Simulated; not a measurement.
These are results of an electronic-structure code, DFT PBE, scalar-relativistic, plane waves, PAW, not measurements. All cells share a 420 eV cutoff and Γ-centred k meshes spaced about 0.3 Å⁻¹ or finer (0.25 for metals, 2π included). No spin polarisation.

These are static total energies at zero pressure.

Two relaxed structures of Si₂C₃:

1. Space group R3m (No. 160), trigonal, a = 3.011 Å, c = 36.800 Å. Around Si on its first site lie 4 C at 1.87–1.88 Å; Si on its second site is surrounded by 4 C at 1.86–1.88 Å; Si on its third site is surrounded by 4 C at 1.86–1.89 Å; Si on its fourth site has 4 C at 1.86–1.89 Å; C on its first site is surrounded by 1 C at 1.54 Å and 3 C at 1.82 Å; 5 more sites not described.

2. Space group Pnnm (No. 58), orthorhombic, a = 4.639 Å, b = 7.784 Å, c = 3.056 Å. Si is surrounded by 3 C at 1.93–1.96 Å and 1 Si at 2.38 Å; around C on a site of symmetry 2/m lie 2 C at 1.38 Å; C on a site of symmetry m has 1 C at 1.38 Å and 3 Si at 1.93–1.96 Å.

Problem. Which would you expect to be lower, and how large is the difference?

Solution. Cell 1 is lower, by 0.43 eV/atom. Cell 1 has Si and C ordered on diamond sites, space group R3m (No. 160), 9.6 Å³/atom and a gap of 1.16 eV on its mesh; cell 2 has space group Pnnm (No. 58), 11.0 Å³/atom and no gap. Counting C atoms around Si (those within 1.25 times the shortest such distance or 1.15 times the sum of covalent radii, 1.27 where that leaves under three), cell 1 has Si 4 and cell 2 has Si 3. Cell 1 holds C–C pairs (shortest 1.54 Å); cell 2 holds Si–Si pairs (shortest 2.38 Å) and C–C units of three or more atoms (shortest 1.38 Å). The denser one is the lower, and pressure would at first widen the difference. Even the lower one lies +0.15 eV/atom against the reference forms of the elements (uncorrected), so neither is stable at this level. Both come from trial cells of a structure search.

Kohn–Sham gaps at this level usually fall short of measured ones. Trial moments fell under 0.15 μB along the way in Pnnm; another start might hold them. With atoms moved at random, cell 1 came back. Cell 2 had no clear such test and can be a saddle point.

Wall time of the runs with 10 atoms in the input, where recorded: PBE single point (2 runs), 23 s each; PBE cell relaxation (2 runs), 2 to 4.7 min each. They ran on one thread of Arm Neoverse V2. Launch command: `dft run input.yaml --threads 1 --pin off --max-ram 2560MiB --backend cpu --events-out ev --progress --plain --runs-dir out`. This isn't a like-for-like benchmark. The hosts were shared, so the times are rough. The program was a development build.
